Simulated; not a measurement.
Calculated ⁸⁷Sr NMR of the central transition for Sr3MgPtO6 at a changed volume

Cell: a refined structure from the COD, relaxed with PBE at fixed cell and then changed (volume scaled by 1.03, ions relaxed).

```cif
data_Sr3MgPtO6
_symmetry_space_group_name_H-M 'R-3c:H'
_symmetry_Int_Tables_number 167
_cell_length_a 9.7387
_cell_length_b 9.7387
_cell_length_c 11.2212
_cell_angle_alpha 90.000
_cell_angle_beta 90.000
_cell_angle_gamma 120.000
loop_
_atom_site_label
_atom_site_type_symbol
_atom_site_symmetry_multiplicity
_atom_site_Wyckoff_symbol
_atom_site_fract_x
_atom_site_fract_y
_atom_site_fract_z
Sr Sr 18 e 0.0305 0.3333 0.5833
Mg Mg 6 a 0.0000 0.0000 0.2500
Pt Pt 6 b 0.0000 0.0000 0.0000
O O 36 f 0.8392 0.3547 0.4488
```

One atom of each set is listed; the run and its k-mesh use a cell of 22 atoms with edges of 6.75, 6.75, 6.75 Å.

Level of theory: DFT, PBE, plane waves and PAW, scalar-relativistic, 420 eV cutoff, Γ-centred 3×3×3 k-points, Fermi–Dirac smearing 0.02 eV.

⁸⁷Sr has I = 9/2 and Q = 305.0 mb (Pyykkö 2018); at 14.1 T its Larmor frequency is ν₀ = 26.1 MHz. Only the quadrupole interaction is simulated: positions count from each site's isotropic chemical shift, and shift anisotropy, dipolar and J coupling are left out.

**Question.** Simulate the second-order pattern (static powder, Gaussian broadening 5 kHz) of site Sr (8 O at 2.49–2.77 Å).

**Answer.** The calculation gives C_Q = 26.7 MHz and η = 0.30, so ν_Q = 1.11 MHz and the centre of gravity lies at -1493 ppm (-39.0 kHz).

```
offset (kHz)  height
      -180.5       0
      -173.3       0
      -166.0      12
      -158.8      42
      -151.5      45
      -144.3      47
      -137.0      49
      -129.8      52
      -122.5      55
      -115.3      59
      -108.0      63
      -100.8      71
       -93.5      86
       -86.3     100
       -79.0      77
       -71.8      68
       -64.5      63
       -57.3      60
       -50.0      57
       -42.8      55
       -35.5      54
       -28.2      53
       -21.0      53
       -13.7      53
        -6.5      53
         0.8      51
         8.0      42
        15.3      44
        22.5      46
        29.8      50
        37.0      55
        44.3      64
        51.5      86
        58.8      99
        66.0      59
        73.3      49
        80.5      42
        87.8      11
        95.0       0
       102.3       0
```

Without spin–orbit coupling (the program notes it for Sr) the gradients can shift by some per cent, and by up to a factor of two, as the program warns.

The run behind this (22 atoms in its input) took 45 s of wall time on one thread of Arm Neoverse V1. Launch command: `dft run input.yaml --threads 1 --pin off --max-ram 3072MiB --backend cpu --events-out ev --progress --plain --runs-dir out`. The host was shared, and the program was a development build.
